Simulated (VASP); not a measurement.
Wanted: the native input for a VASP 6.6.1 run.

- Task: single point
- Functional: PBE
- Dispersion: D3(BJ)
- Potentials or basis: VASP PAW PBE potentials, release 64 (Be, H)
- Cutoff: 520 eV
- k mesh: 3 × 3 × 2
- Occupations: fermi-dirac, width 0.15 eV
- Spin: no spin polarisation
- Dipole correction: no
- Further INCAR settings: LREAL = Auto; ALGO = Normal; EDIFF = 1e-07; NBANDS = 30

The structure of Be16H (a cell with a defect) lies in POSCAR:

```
Be16H
1.0
   -2.2900000000     -3.9663960000      0.0000000000
    3.4350000000     -1.9831980000      0.0000000000
    0.0000000000      0.0000000000      7.1768600000
Be H
16 1
Direct
    0.7405246522      0.4564778613      0.0002368724
    0.4321550067      0.3573027555      0.2591244639
    0.7114481926      0.4911838024      0.5113796284
    0.4704851477      0.2973831116      0.7557622693
    0.4580023211     -0.0802837510      0.0642202858
    0.2131346889      0.9288146834      0.2918128541
    0.4796967598      0.0253291354      0.5046217984
    0.2075528055      0.8207266156      0.7586744064
    0.1871118541      0.4785403627      0.0067020953
   -0.0179613141      0.4313445679      0.2545820874
    0.2127331965      0.4935542998      0.4930429185
    0.0136346429      0.3816661811      0.7541180962
   -0.0564579169     -0.0386575341      0.0451868923
    0.6940429637      0.8871785697      0.2947807258
   -0.0771170650     -0.0349048264      0.5433713351
    0.6684953990      0.8186184756      0.7673272155
    0.6857247616      0.0812546445      0.9373876598
```

The cell was built by a generator and needn't be a form met in nature.

These files were run (other wordings do the same):

INCAR

```
PREC = Accurate
ENCUT = 520
EDIFF = 1E-7
ISMEAR = -1
SIGMA = 0.15
LREAL = Auto
LASPH = T
NELM = 100
ALGO = Normal
ISIF = 2
LWAVE = F
LCHARG = T
GGA = PE
IVDW = 12
LELF = T
LVHAR = T
NBANDS = 30
```

KPOINTS

```
regular mesh
0
Gamma
  3 3 2
```

Potentials or basis: VASP PAW PBE potentials, release 64 (Be, H).

Launch:

```sh
$ cat potpaw_PBE.64/Be/POTCAR potpaw_PBE.64/H/POTCAR > POTCAR
$ mpirun -np 1 vasp_std > vasp.out
```

It gave:

```yaml
Pressure: -0.4 GPa
Largest_force: 2.488 eV/Å
Band_gap_on_the_k_mesh: none (metal or under the smearing width)
Dispersion_energy_per_atom: -0.336 eV
```

Caveat: the k mesh is coarse (spacing up to 0.53 Å⁻¹), so the values aren't converged.

It took 44 s on 1 thread of AMD EPYC 9R45 96-Core Processor (Zen 5), on a shared host, peak memory 0.22 GiB.
